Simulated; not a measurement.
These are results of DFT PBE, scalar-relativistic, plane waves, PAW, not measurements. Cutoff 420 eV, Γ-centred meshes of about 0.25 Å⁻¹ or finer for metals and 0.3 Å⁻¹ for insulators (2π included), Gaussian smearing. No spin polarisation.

A search over trial structures of Sn2HgBN3 gave this relaxed cell.

```yaml
crystal:
  lattice:
    - [5.39281, 0.00000, 0.00000]
    - [-2.69640, 4.67031, 0.00000]
    - [0.00000, 0.00000, 7.91356]
  atoms:
    - { symbol: Sn, position: [0.33333, 0.66667, 0.47608] }
    - { symbol: Sn, position: [0.66667, 0.33333, 0.47608] }
    - { symbol: B, position: [0.00000, 0.00000, 0.38833] }
    - { symbol: Hg, position: [0.00000, 0.00000, 0.91546] }
    - { symbol: N, position: [0.27174, 0.00000, 0.38491] }
    - { symbol: N, position: [0.00000, 0.27174, 0.38491] }
    - { symbol: N, position: [0.72826, 0.72826, 0.38491] }
```

Wave vectors count in units of this cell's reciprocal vectors.

Q: Is this structure dynamically stable, and if not, what does it turn into?

A: No. The phonons on a 2×2×1 q mesh of the computed 7-atom cell go imaginary, to 110i cm⁻¹ at q = (0.00, 0.00, 0.00). (Phonon run: 6×6×4 k mesh, Gaussian smearing of 0.10 eV.) With atoms moved at random and symmetry off, it falls by 291 meV/atom into C2 (No. 5). Conventional cell: a = 9.047 Å, b = 5.225 Å, c = 7.806 Å, β = 112.2°. Sn is surrounded by 3 N at 2.07 Å and 1 Hg at 2.78 Å; around B lie 3 N at 1.46 Å; around Hg lie 2 Sn at 2.78 Å; around N on a site of symmetry 2 lie 1 B at 1.46 Å and 2 Sn at 2.07 Å; 1 more site not described.

```cif
data_structure
_symmetry_space_group_name_H-M 'P 1'
_symmetry_Int_Tables_number 1
_cell_length_a 5.2237
_cell_length_b 5.2237
_cell_length_c 7.8064
_cell_angle_alpha 109.064
_cell_angle_beta 109.064
_cell_angle_gamma 60.017
_cell_volume 170.88
loop_
_atom_site_label
_atom_site_type_symbol
_atom_site_fract_x
_atom_site_fract_y
_atom_site_fract_z
_atom_site_occupancy
Sn1 Sn 0.29929 0.44290 0.61568 1
Sn2 Sn 0.55710 0.70071 0.38432 1
B1 B 0.92862 0.07138 0.50000 1
Hg1 Hg 0.42805 0.57195 0.00000 1
N1 N 0.64914 0.35086 0.50000 1
N2 N 0.20867 0.07126 0.50077 1
N3 N 0.92874 0.79132 0.49923 1
```

Weakly bound directions are ill-defined at this level, which has no dispersion term. These runs have no spin–orbit coupling, which can matter for Hg. Phonons of metals hang on the k mesh and the smearing.

Wall time of the runs, where recorded: PBE cell relaxation (2 runs, 7 atoms), 36 s to 2.3 min each on 1 to 4 threads; PBE phonon run, 8.5 min on 3 threads. They ran on Arm Neoverse V1. Launch command of the longest: `dft run input.yaml --threads 3 --pin off --max-ram 7680MiB --backend cpu --events-out ev --progress --plain --runs-dir out`. Each time covers all that its run computed. The hosts were shared, so the times are rough. The program was a development build.
